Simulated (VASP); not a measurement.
# From an unnamed-code input to VASP: CaS (zincblende)

Unnamed-code input

```yaml
crystal:
  lattice:
    - [0.0, 3.0805100963, 3.0805100963]
    - [3.0805100963, 0.0, 3.0805100963]
    - [3.0805100963, 3.0805100963, 0.0]
  atoms:
    - { symbol: Ca, position: [0.0, 0.0, 0.0] }
    - { symbol: S, position: [0.25, 0.25, 0.25] }
kpoints:
  mp_grid: { grid: [6, 6, 6] }
hamiltonian:
  xc: pbe
scf:
  occupations: { method: fermi_dirac, width: 0.02 }
relax:
  f_tol: 0.005
  cell: {}
```

Question: Write VASP inputs for this cell and level of theory.

Answer: 

INCAR

```
ISIF = 3
EDIFF = 1E-7
EDIFFG = -5E-3
LCHARG = .FALSE.
LREAL = .FALSE.
SIGMA = 0.02
PREC = Accurate
LASPH = .TRUE.
ENCUT = 600
NSW = 40
GGA = PE
NELM = 120
LWAVE = .FALSE.
IBRION = 2
NBANDS = 15
ISMEAR = -1
```

KPOINTS

```
KPOINTS created by Atomic Simulation Environment
0
Gamma
6 6 6
0 0 0
```

POSCAR

```
Ca S
 1.0000000000000000
     0.0000000000000000    3.0805100962999998    3.0805100962999998
     3.0805100962999998    0.0000000000000000    3.0805100962999998
     3.0805100962999998    3.0805100962999998    0.0000000000000000
 Ca  S
   1   1
Cartesian
  0.0000000000000000  0.0000000000000000  0.0000000000000000
  1.5402550481499999  1.5402550481499999  1.5402550481499999
```

VASP ran with the recommended PBE PAW datasets (16 valence electrons in the cell). Other inputs would serve too.

```json
{"": "relaxed cell vector lengths", "unnamed code": "4.457, 4.457, 4.457 Å", "VASP": "4.461, 4.461, 4.461 Å"}
{"": "relaxed cell volume", "unnamed code": "62.61 Å³", "VASP": "62.77 Å³"}
```

Each program uses its own PAW datasets. VASP's cell holds 16 valence electrons and the unnamed code's 16.

Timing: the PBE relaxation behind this (2 atoms in its input) took 21 s on one MPI rank of Intel Xeon Platinum 8488C. The command was `mpirun -np 1 vasp_std`. The host was shared with other jobs.
